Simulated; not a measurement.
Theory: DFT PBE, scalar-relativistic, plane waves, PAW. Settings: cutoff 420 eV, Γ-centred meshes spaced at most about 0.3 Å⁻¹, and about 0.25 Å⁻¹ or finer for metals (2π included), Gaussian smearing. Spin is collinear.

All energies are static (0 K, no zero-point motion).

Two forms of Rb₃CrAs₂ were relaxed alike.

A. (opposed, unequal moments (Cr +4.0, As -0.4 μB) on the magnetic atoms, averaged by element; signs in the order of the file 0 0 0 + − −)

```xyz
6
Lattice="5.3124 0.0000 0.0000 0.0000 5.3124 0.0000 0.0000 0.0000 7.7155" Properties=species:S:1:pos:R:3 pbc="T T T"
Rb    2.6562    0.0000    2.7002
Rb    0.0000    2.6562    5.0153
Rb    0.0000    0.0000    0.0000
Cr    2.6562    2.6562    0.0000
As    2.6562    0.0000    6.2769
As    0.0000    2.6562    1.4386
```

B. (opposed, unequal moments (Cr +4.0, As -0.5 μB) on the magnetic atoms, averaged by element; signs in the order of the file 0 0 0 + − −)

```xyz
6
Lattice="5.4998 0.0000 0.0000 0.0000 5.4998 0.0000 0.0000 0.0000 7.4154" Properties=species:S:1:pos:R:3 pbc="T T T"
Rb    2.7499    2.7499    0.0000
Rb    0.0000    0.0000    0.0000
Rb    2.7499    2.7499    3.7077
Cr    0.0000    0.0000    3.7077
As    0.0000    2.7499    2.3278
As    2.7499    0.0000    5.0876
```

Task: Which form is favoured at zero pressure, and by what margin per atom?

Result: A is lower, by 62 meV/atom. A has space group P-4m2 (No. 115), 36.3 Å³/atom and no gap on its mesh; B has space group P-4m2 (No. 115), 37.4 Å³/atom and no gap. Counting As atoms around Cr and Rb (those within 1.25 times the shortest such distance or 1.15 times the sum of covalent radii; a plus sign parts nearer from farther groups; the shortest distance is added where it is long for a bond; a slash parts the counts of unlike sites), A has Rb 4/1+5, Cr 4 and B has Rb 4, Cr 4 from 3.1 Å. Even the lower one lies +0.15 eV/atom against the reference forms of the elements (uncorrected), so neither is stable at this level. Both come from invented guesses. The lowest form computed isn't among them: it has space group P-6m2 (No. 187), 42.1 Å³/atom and lies 191 meV/atom below the best shown.

Another magnetic order may lie lower. Cells relaxed within their symmetry can be saddle points. Some structure types and database cells were kept out of the candidates from the start, so a known form may be missing.
